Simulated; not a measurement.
**TlI in 6 trial structures**

TlI was placed in 6 structures, borrowed from other compounds or built from prototypes, and relaxed with PBEsol and then r2SCAN+rVV10, symmetry kept. Energies are static, from a final single point; gaps are the least over its mesh and special points. All cells are spin-unpolarised, without nuclear motion, and some may be hypothetical.

```json
{"start": "wurtzite", "ends in": "P6_3/mmc", "volume (Å³/atom)": "52.50", "energy, r2SCAN+rVV10 (meV/atom)": "126", "gap, r2SCAN+rVV10 (eV)": "3.11", "shaken (PBEsol)": "returns (8 atoms)"}
{"start": "4H polytype", "ends in": "P6_3mc", "volume (Å³/atom)": "50.48", "energy, r2SCAN+rVV10 (meV/atom)": "136", "gap, r2SCAN+rVV10 (eV)": "2.64", "shaken (PBEsol)": "falls 30 meV"}
{"start": "h-MgO type", "ends in": "P6_3/mmc", "volume (Å³/atom)": "52.50", "energy, r2SCAN+rVV10 (meV/atom)": "126", "gap, r2SCAN+rVV10 (eV)": "3.11", "shaken (PBEsol)": "returns (8 atoms)"}
{"start": "CsCl type", "ends in": "Pm-3m", "volume (Å³/atom)": "36.65", "energy, r2SCAN+rVV10 (meV/atom)": "0", "gap, r2SCAN+rVV10 (eV)": "unsettled", "shaken (PBEsol)": "returns (8 atoms)"}
{"start": "zincblende", "ends in": "F-43m", "volume (Å³/atom)": "59.11", "energy, r2SCAN+rVV10 (meV/atom)": "220", "gap, r2SCAN+rVV10 (eV)": "2.77", "shaken (PBEsol)": "returns (8 atoms)"}
{"start": "NiAs type", "ends in": "P6_3/mmc", "volume (Å³/atom)": "41.99", "energy, r2SCAN+rVV10 (meV/atom)": "21", "gap, r2SCAN+rVV10 (eV)": "1.95", "shaken (PBEsol)": "returns (8 atoms)"}
```
Energies count from the lowest cell; the last column tells what a randomly displaced small cell does when relaxed without symmetry, which tests only the distortions that fit it.

Of the symmetric cells the lowest is the one started from CsCl type, which ends in Pm-3m (No. 221), 21 meV an atom below the next (NiAs type). Other structures, not tried here, could lie lower.

The start from wurtzite relaxes into the same structure as h-MgO type. The falls are PBEsol's, in meV an atom on the shaken cell's own mesh; a cell that falls isn't a minimum, and its place in the table may change once it distorts.

The cells in order of energy (the first three):
- CsCl type: Pm-3m, 36.65 Å³ an atom. Tl is surrounded by 8 I at 3.62 Å; I is surrounded by 8 Tl at 3.62 Å.
- NiAs type: P6_3/mmc, 41.99 Å³ an atom. Around Tl lie 6 I at 3.48 Å; around I lie 6 Tl at 3.48 Å.
- h-MgO type: P6_3/mmc, 52.50 Å³ an atom. Around Tl lie 5 I at 3.41–3.48 Å; around I lie 5 Tl at 3.41–3.48 Å.

The lowest symmetric cell:
```yaml
crystal:
  lattice:
    - [4.18502, 0.00000, 0.00000]
    - [0.00000, 4.18502, 0.00000]
    - [0.00000, 0.00000, 4.18502]
  atoms:
    - { symbol: Tl, position: [0.00000, 0.00000, 0.00000] }
    - { symbol: I, position: [0.50000, 0.50000, 0.50000] }
```

Spin-orbit coupling is left out; in compounds of Pb, Bi, Tl or Hg it can lower a gap by up to about 1 eV, split its edges or invert the bands.

Wall time of the runs with 2 to 8 atoms in the input: r2SCAN+rVV10 single point (6 runs), 3.5 to 30 s each; r2SCAN+rVV10 relaxation (6 runs), 6.3 s to 1.7 min each; PBEsol relaxation (12 runs), 3 s to 7.5 min each. They ran on 2 to 4 threads of various AMD EPYC and Arm Neoverse processors. Launch command of the longest: `dft run input.yaml --threads 4 --pin off --max-ram 4608MiB --backend cpu --events-out ev --progress --plain --runs-dir out`. This isn't a like-for-like benchmark. The hosts were shared with other jobs. The program was a development build.
